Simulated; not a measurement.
# Two states of GdZnAs₂

```yaml
crystal:
  lattice:
    - [3.96842, -0.05612, 0.00863]
    - [-0.05612, 3.98711, -0.00218]
    - [0.02189, -0.00554, 9.95704]
  atoms:
    - { symbol: As, position: [0.29809, 0.25082, 0.64265] }
    - { symbol: As, position: [0.67676, 0.72148, 0.35286] }
    - { symbol: Zn, position: [0.71044, 0.23349, 0.51678] }
    - { symbol: Zn, position: [0.23542, 0.75400, 0.54456] }
    - { symbol: Gd, position: [0.25582, 0.27480, 0.20294] }
    - { symbol: Gd, position: [0.70258, 0.73790, 0.73323] }
    - { symbol: As, position: [0.74999, 0.23009, 0.98760] }
    - { symbol: As, position: [0.17388, 0.74116, 0.01549] }
```

Method: PBE, with U = 6.8 eV and J = 0.82 eV on Gd f (all-electron-ortho-atomic projectors); PAW, plane waves to 420 eV, 5×5×2 (shifted by 0.5, 0, 0.5 steps) mesh, fermi-dirac occupations (width 0.1 eV), atoms fixed.

State A: Gd5 up, Gd6 down (collinear spin). State B: Gd5 up, Gd6 up (collinear spin).

Problem. Which state is lower, and how do they differ?

Solution. State B is lower by 2.5 meV an atom at zero smearing. So small a gap isn't resolved on this mesh where a state is a metal.

```tsv
state	free energy (meV/atom)	largest moment in a small sphere (μB)	net moment (μB/cell)	gap on mesh (eV)	pressure (GPa)	largest force (eV/Å)
A	2.2	7.05	0.17	metal	16.0	7.46
B	0.0	7.07	14.62	metal	16.1	7.47
```

Origin: a cell with some sites substituted, so it need not be a known compound. Caveats: the k mesh is coarse if the cell is a metal; atoms or cell far from equilibrium.

Timing: of two timed runs behind this (inputs of 8 atoms), the shorter took 50 s of wall time and the longer 56 s, on one thread (processor not recorded). The program was a development build.
